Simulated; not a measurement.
# LiNbO3: Quadrupolar parameters

The cell is a structure deposited in the COD whose atoms were relaxed with PBE, the cell held.

Space group R-3c:H (No. 167); a = 5.1378, c = 13.4987 Å, γ = 120.00°.

```
site  Wyckoff  site symmetry       x       y       z
  Li       6a             32  0.0000  0.0000  0.2500
  Nb       6b            -3.  0.0000  0.0000  0.0000
   O      18e             .2  0.0382  0.3333  0.0833
```

One atom of each set is listed; the run and its k-mesh use a cell of 10 atoms with edges of 5.39, 5.39, 5.39 Å.

The numbers come from a DFT calculation (r2SCAN, plane waves and PAW, scalar-relativistic, 500 eV cutoff, Γ-centred 7×7×7 k-points, Fermi–Dirac smearing 0.02 eV).

V_zz is the principal component of the electric field gradient with the largest magnitude, η = (V_xx − V_yy)/V_zz and C_Q = eQV_zz/h.

7Li: I = 3/2, Q = -40.10 mb; ⁹³Nb: I = 9/2, Q = -320.0 mb; 17O: I = 5/2, Q = -25.58 mb. Quadrupole moments are those of Pyykkö's year-2017 table.

Problem. Which values are expected at the nuclei?

Solution. 

| site | atoms | first shell | V_xx, V_yy, V_zz (10²¹ V/m²) | η | C_Q (MHz) |
| --- | --- | --- | --- | --- | --- |
| Li | 2 | 3 O at 1.91 Å; also 6 O at 2.77 Å | -0.13, -0.13, 0.27 | 0.00 | -0.259 |
| Nb | 2 | 6 O at 1.98 Å | -0.16, -0.16, 0.33 | 0.00 | -2.54 |
| O | 6 | 1 Li at 1.91 Å, 2 Nb at 1.98 Å; also 2 Li at 2.77 Å | -0.28, -0.72, 1.00 | 0.45 | -0.618 |

An axis of threefold or higher order runs through Li and Nb, so V_zz lies along it and η is zero.

At this cell the principal stresses reach 6 GPa in size with r2SCAN, which can matter for small gradients. This high-symmetry form of LiNbO3 is unstable when cold, to polar shifts of Li and Nb. The symmetry of the cell holds that distortion back, wholly or in part, and it would change the field gradients, the more the larger the distortion. Without spin–orbit coupling (the program notes it for Nb) the gradients can shift by some per cent, and by up to a factor of two, as the program warns. With these PAW files V_zz is typically within 2 to 3 % of all-electron values, but misses above 10 % occur on Li.

Hardware: 4 threads of Arm Neoverse V1 (aarch64; 8 cores open to the job, memory cap 8.0 GiB, no GPU), a shared host with a load of 0.3 a core. Wall time 9 s, CPU time 33 s, peak memory 0.81 GiB.
